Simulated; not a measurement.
## Response of CoN to small distortions

```xyz
2
Lattice="0.0000 2.0006 2.0006 2.0006 0.0000 2.0006 2.0006 2.0006 0.0000" Properties=species:S:1:pos:R:3 pbc="T T T"
Co    0.0000    0.0000    0.0000
N     2.0006    2.0006    2.0006
```

Atom numbers follow the list: Co1, N2.

The structure comes from a relaxation in the same program, started in the rocksalt type, and has space group Fm-3m. Whether it is a known phase or the ground state wasn't checked.

Other magnetic orders may lie lower; this is the state that the run reached.

All numbers below come from DFT, PBE, all-electron LAPW, scalar-relativistic.

Sampling and basis: a Γ-centred 14×14×14 k mesh, Fermi–Dirac smearing of 0.08 eV, basis error target 1 meV/atom, spin-polarised from start moments Co1 2 μB.

The unchanged cell is at -0.08 GPa, so energy changes include a term −P ΔV where the volume moves.

In a metal, stresses and small energies carry noise from the k mesh.

x, y and z are the Cartesian axes of the cell as listed; fractional coordinates follow a strain, and an engineering shear is twice the off-diagonal strain component.

**Question.** With this change (x and y strained by -4 %, z held), what becomes of the energy and stress and moment?

**Answer.** Energy change +62 meV/atom; stress change (xx, yy, zz, yz, xz, xy) 35.45, 35.45, 21.14, 0.00, 0.00, 0.00 GPa, compression positive; moment 0.15 → 0.00 μB.

**Question.** With this change (xy engineering shear strain of +4 %), what becomes of the energy and stress and moment?

**Answer.** Energy change +3 meV/atom; stress change (xx, yy, zz, yz, xz, xy) 0.06, 0.06, 0.01, 0.00, 0.00, -2.99 GPa, compression positive; moment 0.15 → 0.19 μB.

Run times: 3 timed runs behind this (inputs of 2 atoms) took 78 s to 2.4 min of wall time each, on one thread (processor not recorded). Launch command of the longest: `dft run input.yaml --threads 1 --pin off --max-ram 3072MiB --backend cpu --events-out ev --progress --plain --runs-dir out`. The program was a development build.
